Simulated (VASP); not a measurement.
Si49H20, 69 atoms in the cell. The cell holds a slab with vacuum, 69 atoms: a = 10.862 Å, b = 10.862 Å, c = 23.428 Å, α = 90.00°, β = 90.00°, γ = 90.00°. The cell was built by a generator and needn't be a form met in nature.

| Item | Value |
| --- | --- |
| Program | VASP 6.6.1 |
| Task | single point |
| Functional | PBE |
| Dispersion | D3(BJ) |
| Potentials or basis | VASP PAW PBE potentials, release 64 (Si, H) |
| Cutoff | 400 eV |
| k mesh | 2 × 2 × 1 |
| Occupations | gaussian, width 0.05 eV |
| Spin | no spin polarisation |
| Further INCAR settings | LREAL = Auto; ALGO = Fast; EDIFF = 1e-06; NBANDS = 148; ISYM = 0 |

Potentials or basis: VASP PAW PBE potentials, release 64 (Si, H).

Run with:

```bash
$ cat potpaw_PBE.64/Si/POTCAR potpaw_PBE.64/H/POTCAR > POTCAR
$ mpirun -np 1 vasp_std > vasp.out
```

Hardware: 1 × NVIDIA H100 80GB with 1 thread of AMD EPYC 7R13 Processor (Zen 3), on a shared host.

Estimate the wall time of this run.

Run time: 2.9 min on 1 × NVIDIA H100 80GB with 1 thread of AMD EPYC 7R13 Processor (Zen 3), with other jobs on the host, peak memory 2.3 GiB. Counts: scf iterations 26, k points 4.
